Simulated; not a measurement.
# Cd4Se: a bulk modulus from differences

It was reached by relaxing an invented guess, and it needn't be the stable form of this composition.

These are results of an electronic-structure code, DFT PBE, scalar-relativistic, plane waves, PAW, not measurements. Plane waves to 420 eV, an 8×8×4 mesh through Γ for the 5-atom cell and 0.10 eV Gaussian smearing; no spin polarisation.

Space group P-4m2 (No. 115). a = 4.240 Å, b = 4.240 Å, c = 7.845 Å, α = 90.00°, β = 90.00°, γ = 90.00°
```
atom  site  symmetry       x       y       z
  Cd    2g      2mm. 0.5000  0.0000  0.7840
  Cd    1d      -4m2  0.0000  0.0000  0.5000
  Cd    1c      -4m2  0.5000  0.5000  0.5000
  Se    1a      -4m2  0.0000  0.0000  0.0000
```

The cell was set to several volumes, with shape and atoms relaxed at each where symmetry leaves them free. Pressure is positive in compression, and energies count from the lowest row. No row has a gap on its mesh.

```csv
row,V (Å³/atom),P (GPa),ΔE (meV/atom)
1,24.815,6.07,56.1
2,25.661,4.12,29.4
3,26.507,?,?
4,27.353,1.12,2.8
5,28.199,0.00,0.0
6,29.045,-0.91,2.5
7,29.891,-1.66,9.3
8,31.019,-2.47,24.0
```

Question: Find B = −V·ΔP/ΔV from rows 4 and 6 and from rows 1 and 2, and from the two its slope B′ and its value B0 at zero pressure.

Answer: Rows 4 and 6 give −(27.353 + 29.045)/2 × (-0.91 − (1.12))/(29.045 − 27.353) = 33.8 GPa at a mean pressure of 0.11 GPa. Rows 1 and 2 give −(24.815 + 25.661)/2 × (4.12 − (6.07))/(25.661 − 24.815) = 58.2 GPa at a mean pressure of 5.10 GPa. So B′ = (58.2 − 33.8)/(5.10 − (0.11)) = 4.89 and B0 = 33.8 − 4.89 × (0.11) = 33.3 GPa. A third-order Birch–Murnaghan fit to all the energies gives B0 = 33.6 GPa and B′ = 5.5.

Question: Estimate the pressure and energy of row 3.

Answer: From row 5, V0 = 28.199 × (1 + (0.00)/33.3) = 28.199 Å³/atom. Murnaghan's form P = (B0/B′)·[(V0/V)^B′ − 1] gives (33.3/4.89) × [(28.199/26.507)^4.89 − 1] = 2.41 GPa; the computed pressure is 2.48 GPa, so the estimate is off by -0.07 GPa. The work of compression from row 4, with the mean of the two pressures, gives ΔE = 2.8 + (2.41 + 1.12)/2 × (27.353 − 26.507)/160.2 × 1000 = 12.1 meV/atom (1 eV/Å³ = 160.2 GPa); the computed value is 12.1 meV/atom.

All volumes keep the k mesh of the relaxed cell. A structure relaxed within its symmetry needn't be a true minimum.

Wall-clock times with 5 atoms in the input, where recorded: PBE fixed-volume relaxation (7 runs), 2 to 2.3 min each; PBE cell relaxation (2 runs), 69 s to 3.7 min each. They ran on one thread of Arm Neoverse V1. Launch command: `dft run input.yaml --threads 1 --pin off --max-ram 2560MiB --backend cpu --events-out ev --progress --plain --runs-dir out`. This isn't a like-for-like benchmark. The hosts were shared, and the program was a development build.
